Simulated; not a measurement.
Runs of the program on CuO. It takes space group P4/nmm (No. 129, tetragonal). Conventional cell: a = 3.175 Å, b = 3.175 Å, c = 4.650 Å, α = 90.00°, β = 90.00°, γ = 90.00°. Cu (site symmetry -4m2) has 4 O at 2.02 Å and 4 Cu at 2.25 Å as nearest neighbours. O (site symmetry 4mm) is surrounded by 4 Cu at 2.02 Å. The cell was built by a generator and needn't be a form met in nature.

```tsv
task	level	U	cell	cutoff (eV)	points for each segment of the path	hubbard projectors	double counting	gap on the mesh (eV)	pressure (GPa)	relaxed volume (Å³/atom)	largest force (eV/Å)
band structure	LDA+U	Cu d U = 4.5 eV	as given	420	14	ortho-atomic (the default)	fll (the default)	none	(a)	-	1.20
single point	PBE	-	as given	350	-	-	-	none	16.6	-	0.92
relaxation of cell and atoms	PBEsol+D3(BJ)	-	relaxed	420	-	-	-	none	0.0	(b)	-
relaxation of cell and atoms	r2SCAN+U	Cu d U = 5.3 eV	relaxed	500	-	ortho-atomic (the default)	fll (the default)	none	0.0	12.22	-
```

Alike in all rows: potentials or basis built-in PAW; no spin polarisation; k mesh 8 × 8 × 6; smearing fermi-dirac 0.05 eV.

Q: Fill in the values left out.

A: (a) 5.7; (b) 10.96.

Caveats: the run has no spin polarisation; the PAW data sets come from PBE, with cores solved anew for the run's functional, which leaves a small shift of forces and pressure (some runs); U without spin polarisation on a metal has little footing (some runs); semilocal functionals often make such compounds metallic where correlation or magnetic order opens a gap, which also shifts bond lengths (some runs); the plane-wave basis is chosen anew once the cell has moved, so the energies of steps on either side of that aren't comparable (some runs); forces of over 1 eV/Å show positions far from the minimum, so gaps and moduli don't describe the material at rest (some runs); so large a pressure means that the cell lies far from this level's equilibrium, or that cutoff or potentials fall short (some runs).

A gap of «none» marks a metal or a gap under the smearing width.

Wall times with 4 atoms in the input: PBE single point, 1.9 s; LDA+U band structure, 9.6 s; PBEsol+D3(BJ) cell relaxation, 77 s; r2SCAN+U cell relaxation, 2.2 min. They ran on 2 threads of Arm Neoverse V1. Launch command: `dft run input.yaml --threads 2 --pin off --max-ram 5632MiB --backend cpu --events-out ev --progress --plain --runs-dir out`. Each time covers all that its run computed. The hosts were shared with other jobs. The program was a development build.
